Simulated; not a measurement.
A set of 12 reactions (hydrogen abstraction), with CCSD(T)/CBS values in kJ/mol:

| reaction | ΔE |
| --- | --- |
| `[Cl][GaH][Br]` + `[CH3]`• → `[Cl][Ga][Br]`• + CH₄ | -121.9 |
| `N[Si](O)(F)F` + `F[C](F)F`• → `N[Si]([O])(F)F`• + `FC(F)F` | 68.5 |
| `N[Si](O)(F)F` + H• → `N[Si]([O])(F)F`• + H₂ | 86.7 |
| `O[Si](O)(O)S` + `[OH]`• → `O[Si](O)(O)[S]`• + H₂O | -128.4 |
| `[Cl][GaH][Br]` + Cl• → `[Cl][Ga][Br]`• + HCl | -100.2 |
| `C[O][AlH][SH]` + `[SiH3]`• → `C[O][Al][SH]`• + SiH₄ | -34.9 |
| `[NH2][AlH][OH]` + H• → `[NH2][Al][OH]`• + H₂ | -80.5 |
| `C[O][InH2]` + `[SiH3]`• → `C[O][InH]`• + SiH₄ | -88.1 |
| `C[O][AlH][SH]` + `[OH]`• → `C[O][Al][SH]`• + H₂O | -157.6 |
| `BNCC` + H• → `B[N]CC`• + H₂ | 27.9 |
| `C[O][AlH][SH]` + Cl• → `C[O][Al][SH]`• + HCl | -78.6 |
| `[OH][GeH2][GeH3]` + H• → `[OH][GeH][GeH3]`• + H₂ | -94.3 |

Program: an electronic-structure code. Geometries: PBE0-D4/def2-TZVP. ΔE: electronic, gas phase. CCSD(T)/CBS is the MP2 limit (def2-TZVPP, def2-QZVPP) plus CCSD(T) − MP2 in def2-TZVPP, frozen cores. This one scheme is used for every species, atoms too. DFT in def2-TZVPP. B3LYP here is the variant with VWN-RPA as its local correlation; programs differ in this. Open shells (•) are unrestricted, without spin–orbit coupling. Spin–orbit coupling would lower the free atoms: a little for Cl. def2 core potentials past Kr. Bonds to Br, Ga, Ge, In are less sure, by a few kJ/mol each and by 10 to 20 or more in all where they break to atoms, as the def2 sets lack core-valence functions. Scalar relativity is left out up to krypton. Each species was taken in one conformer, which may not be the lowest.

Give the mean, mean absolute and largest difference (level minus CCSD(T)/CBS, kJ/mol) for: LDA (SPW92), r2SCAN-D4, B3LYP-D4, CAM-B3LYP-D4, PBE, revPBE, BLYP, r2SCAN, B3LYP, r2SCAN0, CAM-B3LYP, MP2/def2-TZVPP, HF/CBS(def2), MP2/CBS(def2). (Estimate.)

The calculation gave: 
```
         level   mean  mean absolute  largest
   LDA (SPW92)  -22.3           22.7    -56.9
     r2SCAN-D4  -11.5           13.4    -38.0
      B3LYP-D4  -12.2           14.5    -39.1
  CAM-B3LYP-D4   -3.9            7.2    -18.8
           PBE  -18.2           18.2    -36.7
        revPBE  -20.4           20.4    -52.6
          BLYP  -22.6           22.6    -64.3
        r2SCAN  -11.7           13.6    -38.4
         B3LYP  -13.1           15.3    -41.1
       r2SCAN0   -4.8            9.7    -23.9
     CAM-B3LYP   -4.4            7.7    -19.9
MP2/def2-TZVPP    5.4           14.8     40.3
  HF/CBS(def2)   16.6           28.5     76.0
 MP2/CBS(def2)    4.5           17.8     46.8
```

The largest T1 diagnostic in the set is 0.023, for `N[Si]([O])(F)F`• (customary mark 0.045).

CCSD(T)/CBS is a level of theory with its own doubt, and the functionals carry their triple-zeta basis error, so these figures describe this set and don't rank the functionals.

Wall-clock times of runs on species here (2 to 12 atoms): PBE0-D4/def2-TZVPP single point (26 runs), 0.05 to 13 s each; CAM-B3LYP-D4/def2-TZVPP single point (26 runs), 0.1 to 14 s each; r2SCAN-D4/def2-TZVPP single point (26 runs), 0.2 to 20 s each; PBE0-D4/def2-TZVP relaxation (26 runs), 0.15 s to 2.3 min each; MP2/def2-QZVPP single point (15 runs), 6.5 to 60 s each; PBE0-D4/def2-TZVP vibrational analysis (26 runs), 0.15 s to 3.1 min each. They ran on 2 to 4 threads of various AMD EPYC, Arm Neoverse and Intel Xeon processors (where recorded). Some hosts were shared, so the times are rough. The program was a development build.
